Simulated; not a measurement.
This run works on a generated trial structure, not on a known crystal.

Input and command of a plane-wave DFT calculation:

```yaml
crystal:
  lattice:
    - [2.8298602534, 0.0, 0.0]
    - [0.0, 6.0524619026, 0.0]
    - [0.0, 0.0, 8.1302214423]
  atoms:
    - { symbol: In, position: [0.0, 0.5, 0.5] }
    - { symbol: In, position: [0.0, 0.0, 0.5] }
    - { symbol: Se, position: [0.0, 0.5, 0.1590190814] }
    - { symbol: Se, position: [0.0, 0.5, 0.8409809186] }
    - { symbol: Se, position: [0.0, 0.0, 0.0] }
basis:
  ecutwfc: 420
kpoints:
  mp_grid: { grid: [14, 6, 6] }
hamiltonian:
  xc: pbe
scf:
  occupations: { method: gaussian, width: 0.1 }
output:
  forces: true
  stress: true
  eigenvalues: true
  write_density: true
  write_potential: true
  elf: true
  volumetric_format: npy
relax:
  adjacent_minimum: "off"
  f_tol: 0.01
  max_steps: 80
  cell: { stress_tol: 0.05 }
```

```bash
dft run input.yaml --threads 1 --pin off --max-ram 2560MiB --backend cpu --events-out ev --progress --plain --runs-dir out
```

Processor: AMD EPYC 7R13 Processor (Zen 3), 1 thread, on a host shared with other jobs.

Problem. Estimate time, memory and problem size.

Solution. About 3.7 min, peak memory 0.86 GiB. It solves 45 bands at 128 k points (after reduction by symmetry) with about 2729 plane waves (on the last cell), in 41 SCF iterations over 7 ionic steps.
